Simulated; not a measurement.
LaSc3N4 as one 8-atom ordering on the wurtzite lattice (no longer in that coordination), 8 atoms and 64 valence electrons in a cell of about 124 Å³, was run 7 times, each time on 4 threads of Arm Neoverse V1, with other jobs on the host.

```
                  run  k mesh  irreducible k  cutoff (eV)  plane waves  bands  SCF iterations  wall time  peak host memory (GiB)
      relaxation, PBE   6×6×4             47          420         2461     40             114    2.3 min                    0.67
   relaxation, r2SCAN   6×6×4             47          500         3135     40              52      120 s                     1.1
           bands, PBE   8×8×6            114          420         2443     38               8       23 s                    0.73
 single point, r2SCAN   8×8×6            114          500         3135     38               9       49 s                     1.1
  single point, HSE06   4×4×4             24          420         2443     38              19    3.6 min                       3
single point, PBE+SOC   8×8×6            114          420         2443     76              11    3.1 min                     2.5
   single point, PBE0   4×4×4             24          420         2443     38              21    3.6 min                       3
```

The slowest run (single point, PBE0) took about 9 times as long as the quickest (bands, PBE).

Only the levels marked +SOC include spin-orbit coupling.
